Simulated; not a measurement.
Computed with DFT PBE, scalar-relativistic, plane waves, PAW. Settings: cutoff 420 eV, Γ-centred meshes spaced at most about 0.3 Å⁻¹, and about 0.25 Å⁻¹ or finer for metals (2π included), Gaussian smearing. Spin is collinear in cells that carry moments; the others ran without spin or lost their moments.

These are static total energies at zero pressure.

Two forms of ZrCl5 were relaxed alike.

A. (parallel moments up to 0.9 μB) Space group P-43m (No. 215), cubic, a = 6.824 Å. Around Zr lie 4 Cl at 2.33 Å; Cl on a site of symmetry 3m is surrounded by 1 Zr at 2.33 Å and 1 Cl at 3.58 Å; Cl on a site of symmetry -43m has 4 Cl at 3.58 Å (long against the sum of covalent radii).

B. (no moments) Space group P-62m (No. 189), hexagonal, a = 8.292 Å, c = 3.162 Å. Zr has 6 Cl at 2.49 Å and 2 Zr at 3.16 Å; around Cl on a site of symmetry m2m lie 2 Zr at 2.49 Å, 4 Cl at 3.16–3.33 Å and 4 Cl at 3.63 Å; Cl on a site of symmetry -6 is surrounded by 2 Cl at 3.16 Å and 6 Cl at 3.63 Å (long against the sum of covalent radii).

Task: Which would you expect to be lower, and how large is the difference?

Result: A is lower, by 198 meV/atom. A has space group P-43m (No. 215), 53.0 Å³/atom and no gap on its mesh; B has space group P-62m (No. 189), 31.4 Å³/atom and no gap. Counting Cl atoms around Zr (those within 1.25 times the shortest such distance or 1.15 times the sum of covalent radii, 1.27 where that leaves under three), A has Zr 4 and B has Zr 6. Their magnetic states differ too, which can make part of the margin. Both come from invented guesses.

No dispersion correction is applied, so the spacing and binding between layers, chains or molecules are poorly described (P-43m, P-62m), and this can change margins and order among such cells. Another magnetic order may lie lower. Cells relaxed within their symmetry can be saddle points.
